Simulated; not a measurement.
All numbers below come from an electronic-structure code, DFT PBE, scalar-relativistic, plane waves, PAW. Cutoff 420 eV, Γ-centred meshes of about 0.25 Å⁻¹ or finer for metals and 0.3 Å⁻¹ for insulators (2π included), Gaussian smearing. No spin polarisation.

This relaxed SiSn2 cell comes from a structure search over trial cells.

```yaml
crystal:
  lattice:
    - [4.42440, 0.00000, 0.00000]
    - [-2.21220, 3.83164, 0.00000]
    - [0.00000, 0.00000, 10.87613]
  atoms:
    - { symbol: Si, position: [0.00000, 0.00000, 0.10875] }
    - { symbol: Si, position: [0.00000, 0.00000, 0.89125] }
    - { symbol: Sn, position: [0.66667, 0.33333, 0.18504] }
    - { symbol: Sn, position: [0.66667, 0.33333, 0.44866] }
    - { symbol: Sn, position: [0.33333, 0.66667, 0.81496] }
    - { symbol: Sn, position: [0.33333, 0.66667, 0.55134] }
```

Question: Does it survive phonon and random-displacement tests?

Answer: As far as tested, yes. The phonons on a 2×2×1 q mesh of the computed 6-atom cell show no imaginary mode. (Phonon run: 12×12×4 k mesh, Gaussian smearing of 0.10 eV.) After random moves of the atoms it relaxes back. The optical modes at Γ run from 35 to 422 cm⁻¹. Si is surrounded by 1 Si at 2.37 Å and 3 Sn at 2.69 Å; around Sn on its first site lie 3 Si at 2.69 Å and 1 Sn at 2.87 Å; around Sn on its second site lie 4 Sn at 2.79–2.87 Å. The phonon run warned that its eigensolver hadn't fully converged.

Phonons of metals hang on the k mesh and the smearing.

Wall-clock times, where recorded: PBE cell relaxation (6 atoms), 2.7 min on one thread; PBE phonon run, 9.5 min on 3 threads. They ran on Intel Xeon Platinum 8488C (Sapphire Rapids). Launch command of the longer: `dft run input.yaml --threads 3 --pin off --max-ram 7680MiB --backend cpu --events-out ev --progress --plain --runs-dir out`. Each time covers all that its run computed. The hosts were shared, so the times are rough. The program was a development build.
